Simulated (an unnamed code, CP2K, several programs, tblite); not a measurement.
Energy against volume for GaBSb₂ as one 4-atom ordering (R3m) on the zincblende lattice, at fixed shape and fractional coordinates, computed by several methods (PBE and r2SCAN, where shown, with plane waves in the unnamed code); the cell shown is that of r2SCAN. With free coordinates or axes held, a curve is too stiff, and on another method's shape its minimum isn't the method's own volume. The symmetry is R3m (No. 160, trigonal); conventional cell a = 4.021 Å, c = 19.983 Å, 23.32 Å³ an atom. Around B lie 4 Sb at 2.28–2.42 Å; around Ga lie 4 Sb at 2.55–2.63 Å; around Sb lie 3 B at 2.42 Å and 1 Ga at 2.63 Å; around Sb lie 1 B at 2.28 Å and 3 Ga at 2.55 Å. No spin polarisation. The prototype was imposed, so other structures may be more stable. Energies count from each curve's lowest point; fits are third-order Birch-Murnaghan.

Space group R3m:H (No. 160). a = 4.021 Å, b = 4.021 Å, c = 19.983 Å, α = 90.00°, β = 90.00°, γ = 120.00°
```
atom  site  symmetry       x       y       z
   B    3a        3m  0.0000  0.0000  0.0010
  Ga    3a        3m  0.3333  0.6667  0.1677
  Sb    3a        3m  0.3333  0.6667  0.2993
  Sb    3a        3m  0.0000  0.0000  0.1153
```

GFN1-xTB (tblite), on the shape of the cell shown, as a cluster of 108 atoms at the zone centre:
```csv
V (Å³/atom),E (meV/atom)
20.519,135.06
21.918,33.32
23.317,0.00
24.716,13.56
26.115,59.07
```
V₀ = 23.53 Å³ an atom and B₀ = 84 GPa.

Question: PBE, on the shape of its own relaxed cell, gives
```tsv
V (Å³/atom)	E (meV/atom)
22.458	19.83
23.175	4.92
23.892	0.00
24.608	3.60
25.325	14.45
```
What equilibrium volume and bulk modulus follow?

Answer: V₀ = 23.93 Å³ an atom and B₀ = 63 GPa.

PBE/DZVP (CP2K), on the shape of the cell shown:
```
V (Å³/atom)  E (meV/atom)
     20.519        151.37
     21.918         51.69
     23.317          4.64
     24.716          0.00
     26.115         20.26
```
The points scatter about the fit by more than 0.3 meV an atom, so no fit is quoted.

light PBE (260 eV and a coarse mesh), on the shape of the cell shown:
```
V (Å³/atom)  E (meV/atom)
     21.452         67.88
     22.385         37.69
     23.317         11.80
     24.250          0.00
     25.183          9.82
     26.115         31.33
```
The points scatter about the fit by more than 0.3 meV an atom, since at so low a cutoff the number of plane waves jumps with the volume, so no fit is quoted.

Question: r2SCAN, on the shape of its own relaxed cell, gives
```tsv
V (Å³/atom)	E (meV/atom)
21.918	20.82
22.618	4.90
23.317	0.00
24.017	4.43
24.716	16.71
```
What equilibrium volume and bulk modulus follow?

Answer: V₀ = 23.32 Å³ an atom and B₀ = 71 GPa.

Wall times, where recorded: PBE single point in the unnamed code (11 runs, 4 atoms), 2 to 7.3 s each on 2 threads; r2SCAN single point in the unnamed code (5 runs, 4 atoms), 18 to 21 s each on 2 threads. They ran on Arm Neoverse N1. Each time covers all that its run computed. The hosts were shared, and the unnamed code was a development build.
